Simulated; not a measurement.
**Structure optimisation: chromium, diamond**

The calculation used an electronic-structure code, DFT, PBE, plane waves (420 eV) with PAW, scalar-relativistic.

k-point mesh 11×11×11, Fermi-Dirac smearing 0.05 eV, starting moments 1.50 ×2 μB. Cell and atoms relax.

Starting structure:

```xyz
2
Lattice="0.0000 2.5298 2.5298 2.5298 0.0000 2.5298 2.5298 2.5298 0.0000" Properties=species:S:1:pos:R:3 pbc="T T T"
Cr    0.6324    0.6324    0.6324
Cr    4.4271    4.4271    4.4271
```

Task: The pressure at the start is 2.3 GPa. By how much does the volume change?

Result: From 16.19 to 16.53 Å³ per atom, 2.1 %. The final cell has a = 5.095 Å.

Task: How much energy does the relaxation gain?

Result: 2.4 meV per atom.

Path of the relaxation (the plane waves are chosen anew near the end, which can shift the energy a little):

| step | E − E(final) (meV/atom) | V (Å³/atom) | P (GPa) | max force (eV/Å) |
| --- | --- | --- | --- | --- |
| 0 | 2.44 | 16.190 | 2.28 | 0.000 |
| 1 | 0.61 | 16.370 | 1.07 | 0.000 |
| 2 | 0.10 | 16.534 | 0.03 | 0.000 |
| 3 | 0.00 | 16.534 | 0.03 | 0.000 |

Task: Which magnetic state does it end in?

Result: non-magnetic.

The PBE relaxation behind this (2 atoms in its input) took 27 s of wall time on one thread (processor not recorded). The program was a development build.
